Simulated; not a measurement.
Theory: DFT PBE, scalar-relativistic, plane waves, PAW. Settings: cutoff 420 eV, Γ-centred meshes spaced at most about 0.3 Å⁻¹ (2π included), Gaussian smearing. No spin polarisation.

Temperature and zero-point effects are left out.

Two forms of ZnCdS2 were relaxed alike.

A.

```
Zn Cd S
1.0
     3.21418   -3.18918    0.00000
     3.21418    3.18918    0.00000
    -0.03020    0.00000    8.89417
Zn Cd S
2 2 4
Direct
  0.50244 0.36785 0.99326
  0.36785 0.50244 0.49326
  0.99740 0.86224 0.75889
  0.86224 0.99740 0.25889
  0.15366 0.02283 0.49660
  0.02283 0.15366 0.99660
  0.51892 0.57511 0.75124
  0.57511 0.51892 0.25124
```

B.

```
Zn Cd S
1.0
     4.00615    0.00000    0.00000
    -2.00307    3.46943    0.00000
     0.00000    0.00000    6.62392
Zn Cd S
1 1 2
Direct
  0.00000 0.00000 0.99989
  0.33333 0.66667 0.50571
  0.33333 0.66667 0.89155
  0.00000 0.00000 0.35485
```

**Question.** Which form is favoured at zero pressure, and by what margin per atom?

**Answer.** B is lower, by 168 meV/atom. A has space group Cc (No. 9), 22.8 Å³/atom and a gap of 1.11 eV on its mesh; B has Zn and Cd ordered on wurtzite sites, space group P3m1 (No. 156), 23.0 Å³/atom and a gap of 1.32 eV. Counting S atoms around Cd and Zn (those within 1.25 times the shortest such distance or 1.15 times the sum of covalent radii), A and B both have Zn 4, Cd 4. Origin: A, invented, then shaken at random and relaxed again; B, reached from a Materials Project cell. The lowest form computed isn't among them: it has Zn and Cd ordered on zinc blende sites, space group P-4m2 (No. 115), 22.9 Å³/atom and lies 15 meV/atom below the best shown.

Kohn–Sham gaps at this level usually fall short of measured ones. Cells relaxed within their symmetry can be saddle points. Some candidate types were left out of the draw beforehand, so a known form may be missing.
